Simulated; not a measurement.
# BaF2, relaxed from a CdCl2-type start to space group Fm-3m (read at 0.02 Å)

**The experiment.** The Crystallography Open Database holds a cell as deposited of cubic BaF2 (space group Fm-3m), temperature not stated (1963): a = 6.200 Å, 19.86 Å³/atom.

Computed with an electronic-structure code (plane waves, PAW, 420 eV cutoff): PBE, scalar-relativistic, no spin polarisation, Γ-centred 10×10×10 mesh, 0.05 eV Gaussian smearing; PAW files: the program's generated set soft_2.

```cif
data_structure
_symmetry_space_group_name_H-M 'Fm-3m'
_symmetry_Int_Tables_number 225
_cell_length_a 6.2467
_cell_length_b 6.2467
_cell_length_c 6.2467
_cell_angle_alpha 90.000
_cell_angle_beta 90.000
_cell_angle_gamma 90.000
_cell_volume 243.75
loop_
_atom_site_label
_atom_site_type_symbol
_atom_site_symmetry_multiplicity
_atom_site_Wyckoff_symbol
_atom_site_fract_x
_atom_site_fract_y
_atom_site_fract_z
_atom_site_occupancy
Ba1 Ba 4 a 0.00000 0.00000 0.00000 1
F1 F 8 c 0.75000 0.25000 0.75000 1
```

The start was a prototype's sites filled with these elements; the Crystallography Open Database holds the compound in this structure.

The cell above was scaled in volume, and shape and atoms were relaxed at each volume within its symmetry. Energies are counted from the cell above.

```
V (Å³/atom)  ΔE (meV/atom)  P (GPa)  gap on the mesh (eV)
      19.20           11.5      3.5                  6.99
      19.50            5.9      2.4                  6.92
      19.91            1.4      1.1                  6.82
      20.31            0.0      0.0                  6.73
      20.72            1.3     -1.0                  6.64
      21.13            5.1     -1.9                  6.55
      21.73           14.7     -3.1                  6.43
      22.34           28.5     -4.1                  6.30
```

Question: What do the points give for the equilibrium volume, the bulk modulus and its pressure derivative (third-order Birch–Murnaghan)?

Answer: V0 = 20.31 Å³/atom, B0 = 54 GPa, B0′ = 4.7.

B0·V0 = 53.8 GPa × 20.31 Å³ = 6.83 eV/atom sets the scale: near the minimum ΔE ≈ ½ B0 V0 x², with x = V/V0 − 1, and a pressure of 0.5 GPa squeezes the volume by about 1 %. At the ends of the curve: x = −5.5 % predicts 10.3 meV/atom and the run gives 11.5; x = +10.0 % predicts 34.2 meV/atom and the run gives 28.5. Compression costs more and expansion less than the parabola says, since the crystal stiffens as it shrinks; B0′ measures that.

**Against experiment.** PBE gives 6.247 Å and 20.31 Å³/atom, +2.3 % in volume (+0.8 % in length) from the database's cell. PBE usually overestimates volumes by a few per cent. The static lattice also lacks zero-point motion and thermal expansion, roughly 1.1 to 2.8 % in volume at 300 K (room temperature assumed) by Grüneisen's rule, γ·3k_BT/(B0·V0) with γ of 1 to 2.5, so its own overestimate is larger than the figure.

Semilocal functionals underestimate band gaps, commonly by a third or more. These numbers lack spin–orbit coupling.

Wall times with 3 atoms in the input, where recorded: PBE fixed-volume relaxation (7 runs), 5.7 to 7.5 s each; PBE single point, 19 s. They ran on 2 threads of Arm Neoverse V2. Launch command: `dft run input.yaml --threads 2 --pin off --max-ram 2662MiB --backend cpu --events-out ev --progress --plain --runs-dir out`. The times give a sense of scale, and aren't a controlled comparison. The hosts were shared, and the program was a development build.
